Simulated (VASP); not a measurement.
# SrO: relaxed cell and band gap, by functional

SrO, Fm-3m (no. 225), 2 atoms in the cell.

| Functional | Volume (Å³/atom) | Change from the starting volume (fraction) | Gap, path and mesh (eV) | Time (s) |
|---|---|---|---|---|
| TM (libxc) | 17.27 | 0.022 | 3.13 | 345 |
| MVS (libxc) | 16.85 | -0.003 | 3.90 | 367 |
| MN15-L (libxc) | 18.46 | 0.092 | 3.51 | 647 |

## Input of the first row

INCAR.step1:
```
SYSTEM = SrO
  PREC = Accurate
  ENCUT = 600
  EDIFF = 1E-5
  ISMEAR = 0
  SIGMA = 0.02
  LREAL = .False.
  LASPH = .True.
  GGA_COMPAT = .False.
  ALGO = Normal
  NELM = 150
  ISIF = 2
  LWAVE = .True.
  LCHARG = .False.
  GGA = PE
  KPAR = 2
```

INCAR.step2:
```
SYSTEM = SrO
  PREC = Accurate
  ENCUT = 600
  EDIFF = 1E-7
  ISMEAR = 0
  SIGMA = 0.02
  LREAL = .False.
  LASPH = .True.
  GGA_COMPAT = .False.
  ALGO = Normal
  NELM = 150
  ISIF = 3
  LWAVE = .False.
  LCHARG = .False.
  METAGGA = LIBXC
  LIBXC1 = MGGA_X_TM
  LIBXC2 = MGGA_C_TM
  LMIXTAU = .True.
  IBRION = 2
  EDIFFG = -0.005
  NSW = 60
  ISTART = 1
  KPAR = 2
```

INCAR.step3, as INCAR.step2 but for:
```
- NSW = 60
- ISTART = 1
+ NSW = 40
```

INCAR.step4, as INCAR.step3 but for:
```
- ISIF = 3
- IBRION = 2
- EDIFFG = -0.005
- NSW = 40
+ ISIF = 2
+ NBANDS = 15
```

KPOINTS:
```
k-points
0
Gamma
  7 7 7
```

KPOINTS_OPT:
```
path GXWKGLUWLK,UX
8
line-mode
reciprocal
 0.0000000000  0.0000000000  0.0000000000  G
 0.5000000000  0.0000000000  0.5000000000  X

 0.5000000000  0.0000000000  0.5000000000  X
 0.5000000000  0.2500000000  0.7500000000  W

 0.5000000000  0.2500000000  0.7500000000  W
 0.3750000000  0.3750000000  0.7500000000  K

 0.3750000000  0.3750000000  0.7500000000  K
 0.0000000000  0.0000000000  0.0000000000  G

 0.0000000000  0.0000000000  0.0000000000  G
 0.5000000000  0.5000000000  0.5000000000  L

 0.5000000000  0.5000000000  0.5000000000  L
 0.6250000000  0.2500000000  0.6250000000  U

 0.6250000000  0.2500000000  0.6250000000  U
 0.5000000000  0.2500000000  0.7500000000  W

 0.5000000000  0.2500000000  0.7500000000  W
 0.5000000000  0.5000000000  0.5000000000  L

 0.5000000000  0.5000000000  0.5000000000  L
 0.3750000000  0.3750000000  0.7500000000  K

 0.6250000000  0.2500000000  0.6250000000  U
 0.5000000000  0.0000000000  0.5000000000  X
```

POSCAR.step1:
```
SrO
1.0
    0.0000000000      2.5663000000      2.5663000000
    2.5663000000      0.0000000000      2.5663000000
    2.5663000000      2.5663000000      0.0000000000
Sr O
1 1
Direct
    0.5000000000      0.5000000000      0.5000000000
    0.0000000000      0.0000000000      0.0000000000
```

Commands (each step's output is kept before the next begins):
```
cat potpaw_PBE.64/Sr_sv/POTCAR potpaw_PBE.64/O/POTCAR > POTCAR
cp INCAR.step1 INCAR
cp POSCAR.step1 POSCAR
mpirun -np 2 vasp_std > vasp.out
cp INCAR.step2 INCAR
mpirun -np 2 vasp_std > vasp.out
cp CONTCAR POSCAR
rm WAVECAR CHG
cp INCAR.step3 INCAR
mpirun -np 2 vasp_std > vasp.out
cp CONTCAR POSCAR
rm WAVECAR CHG
cp INCAR.step4 INCAR
mpirun -np 2 vasp_std > vasp.out
```

Changes of the last row against the first:
```
(steps 2 and 3 and 4)
- ALGO = Normal
- LIBXC1 = MGGA_X_TM
- LIBXC2 = MGGA_C_TM
+ ALGO = All
+ LIBXC1 = MGGA_X_MN15_L
+ LIBXC2 = MGGA_C_MN15_L
```

VASP 6.6.1 took 345 s on 2 cores (Intel Xeon Platinum 8259CL @ 2.50GHz (Skylake/Cascade Lake)), a shared host.
